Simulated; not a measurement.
Method: DFT PBE, scalar-relativistic, plane waves, PAW. Settings: cutoff 420 eV, Γ-centred meshes spaced at most about 0.3 Å⁻¹, and about 0.25 Å⁻¹ or finer for metals (2π included), Gaussian smearing. No spin polarisation.

All energies are static (0 K, no zero-point motion).

**Question.** Which of these relaxed structures of CdIn₂O₂ is the lowest in energy?
A.

```xyz
10
Lattice="3.4062 0.0000 0.0000 -1.7031 2.9499 0.0000 0.0000 0.0000 21.0728" Properties=species:S:1:pos:R:3 pbc="T T T"
Cd    0.0000    0.0000    0.0000
Cd    0.0000    0.0000   10.5364
In    1.7031    0.9833    3.8256
In    0.0000    1.9666   14.3619
In    1.7031    0.9833    6.7108
In    0.0000    1.9666   17.2472
O     0.0000    1.9666    2.9638
O     1.7031    0.9833   13.5002
O     0.0000    1.9666    7.5726
O     1.7031    0.9833   18.1090
```

B.

```xyz
5
Lattice="3.3897 0.0000 0.0000 -1.6948 2.9355 0.0000 0.0000 0.0000 8.9337" Properties=species:S:1:pos:R:3 pbc="T T T"
Cd    0.0000    0.0000    0.0000
In    1.6948    0.9785    2.8966
In    0.0000    1.9570    6.0371
O     1.6948    0.9785    7.5655
O     0.0000    1.9570    1.3682
```

**Answer.** A. The other, B, lies 47 meV/atom higher. Forms: A P6_3/mmc; B P-3m1. Counting O atoms around Cd and In (those within 1.25 times the shortest such distance or 1.15 times the sum of covalent radii, 1.27 where that leaves under three; the shortest distance is added where it exceeds 1.18 times the sum of covalent radii): A has Cd 6 from 3.6 Å, In 3; B has Cd 6, In 3 from 2.5 Å. Both come from invented guesses. The lowest form computed isn't among them: it has space group P-3m1 (No. 164), 18.0 Å³/atom and lies 42 meV/atom below the best shown.

No dispersion correction is applied, so the spacing and binding between layers, chains or molecules are poorly described (P6_3/mmc, P-3m1), and this can change margins and order among such cells. Cells relaxed within their symmetry can be saddle points. Some types were kept out of the candidates beforehand, so the set may lack a known form.
